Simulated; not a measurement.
**Structure search: one PtF₂ candidate**

Method: DFT PBE, scalar-relativistic, plane waves, PAW. Cutoff 420 eV, Gaussian smearing, Γ-centred meshes. Cell and atoms relax first on a coarse mesh and then on a finer one. In between, the cell is made exact in the group found at 0.06 Å. In metals the finer mesh still leaves noise of several meV/atom or more. The steps can't lower the symmetry of their start. Collinear spin is switched on along the way, since trial moments persisted in a coarse test.

The guess for PtF₂ was made by a generator: random cell by space group and Wyckoff sites (Fm-3m, No. 225). Lengths were set from tabulated atomic sizes, so they are only a guess.

```cif
data_structure
_symmetry_space_group_name_H-M 'Fm-3m'
_symmetry_Int_Tables_number 225
_cell_length_a 5.4224
_cell_length_b 5.4224
_cell_length_c 5.4224
_cell_angle_alpha 90.000
_cell_angle_beta 90.000
_cell_angle_gamma 90.000
_cell_volume 159.44
loop_
_atom_site_label
_atom_site_type_symbol
_atom_site_symmetry_multiplicity
_atom_site_Wyckoff_symbol
_atom_site_fract_x
_atom_site_fract_y
_atom_site_fract_z
_atom_site_occupancy
Pt1 Pt 4 b 0.50000 0.00000 0.00000 1
F1 F 8 c 0.25000 0.75000 0.75000 1
```

Energies over the elements count from the elements' standard structures at the same level (F₂ as a molecule), with no fitted energy shifts.

Question: What does it relax into?

Answer: The symmetry stays Fm-3m (No. 225). The end has the fluorite type. The volume per atom grows by 3.6 %, from 13.3 to 13.8 Å³. The shortest distance goes from 2.35 Å (Pt–F) to 2.38 Å (Pt–F). Conventional cell: a = 5.487 Å. Pt is surrounded by 8 F at 2.38 Å; F is surrounded by 4 Pt at 2.38 Å and 6 F at 2.74 Å.

```cif
data_structure
_symmetry_space_group_name_H-M 'Fm-3m'
_symmetry_Int_Tables_number 225
_cell_length_a 5.4868
_cell_length_b 5.4868
_cell_length_c 5.4868
_cell_angle_alpha 90.000
_cell_angle_beta 90.000
_cell_angle_gamma 90.000
_cell_volume 165.18
loop_
_atom_site_label
_atom_site_type_symbol
_atom_site_symmetry_multiplicity
_atom_site_Wyckoff_symbol
_atom_site_fract_x
_atom_site_fract_y
_atom_site_fract_z
_atom_site_occupancy
Pt1 Pt 4 b 0.50000 0.00000 0.00000 1
F1 F 8 c 0.25000 0.75000 0.75000 1
```

Question: Give its energy and gap.

Answer: The formation energy is −0.39 eV/atom. The gap on the 14×14×14 mesh of the 3-atom cell is 0 eV (a metal). The net moment per atom is 0.67 μB. The moment by site is Pt 1.4; F 0.2 (×2) μB.

The last run used collinear spin and Gaussian smearing of 0.10 eV. These runs have no spin–orbit coupling, which can matter for Pt. The magnetic state reached may not be the lowest. Symmetry constrained the relaxation, so the result can be a saddle point. In all, the 3 runs took 54 s on 1 thread of Arm Neoverse V1, with other jobs on the host. Another cell of PtF2 relaxed alike but without spin, in P4_2/mnm, lies 226 meV/atom lower, so this cell isn't the stable form at this level. Site moments count only spheres around the atoms; the net moment includes the space between them.
